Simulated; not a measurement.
Suppose Pr3Br2 takes space group Pm-3m (No. 221), with Pr on 3c; Br on 1a and 1b.

The calculation used DFT PBE, scalar-relativistic, plane waves, PAW, and for the lanthanide a 4f-in-core norm-conserving potential. Cutoff 660 eV, Γ-centred mesh, Gaussian smearing, no spin polarisation.

Formation energies are uncorrected and refer to the elements' standard structures at the same level. The references include crystalline Br.

Q: Give the relaxed lattice parameters and positions.

A:

Space group Pm-3m (No. 221). a = 5.656 Å, b = 5.656 Å, c = 5.656 Å, α = 90.00°, β = 90.00°, γ = 90.00°
```csv
atom,site,symmetry,x,y,z
Pr,3c,4/mm.m,0.0000,0.5000,0.5000
Br,1a,m-3m,0.0000,0.0000,0.0000
Br,1b,m-3m,0.5000,0.5000,0.5000
```

Pr is surrounded by 2 Br at 2.83 Å, 4 Br at 4.00 Å and 8 Pr at 4.00 Å; Br on its first site has 12 Pr at 4.00 Å; around Br on its second site lie 6 Pr at 2.83 Å.

Q: And its energy and gap?

A: The formation energy is −0.19 eV/atom. The gap on the 8×8×8 mesh of the 5-atom cell is 0 eV (a metal).

The last run used Gaussian smearing of 0.10 eV. An odd number of valence electrons (the lanthanide is held trivalent, its 4f shell in the core) allows no gap without spin; another valence of the lanthanide, a larger cell or a magnetic state could open one. The cell is a metal run without spin; a magnetic state may lie lower. The reference form of Br is held partly by dispersion forces, which this level lacks. Symmetry constrained the relaxation, so the result can be a saddle point. Another cell of Pr3Br2 relaxed alike, in P-3m1, lies 0.76 eV/atom lower, so this cell isn't the stable form at this level.

The lanthanide is trivalent by construction, without f bands, f moments or other valences. The reference runs of the other elements, and any phases without the lanthanide, used 420 eV, which shifts energies against them by under 10 meV/atom. The lanthanide's reference is the lowest of its hcp, dhcp and fcc cells.

Wall times with 5 atoms in the input, where recorded: PBE single point, 5.1 s; PBE cell relaxation (3 runs), 47 s to 1.9 min each. They ran on one thread of Arm Neoverse V1. Launch command: `dft run input.yaml --threads 1 --pin off --max-ram 2560MiB --backend cpu --events-out ev --progress --plain --runs-dir out`. The times give a sense of scale, and aren't a controlled comparison. The hosts were shared, and the program was a development build.
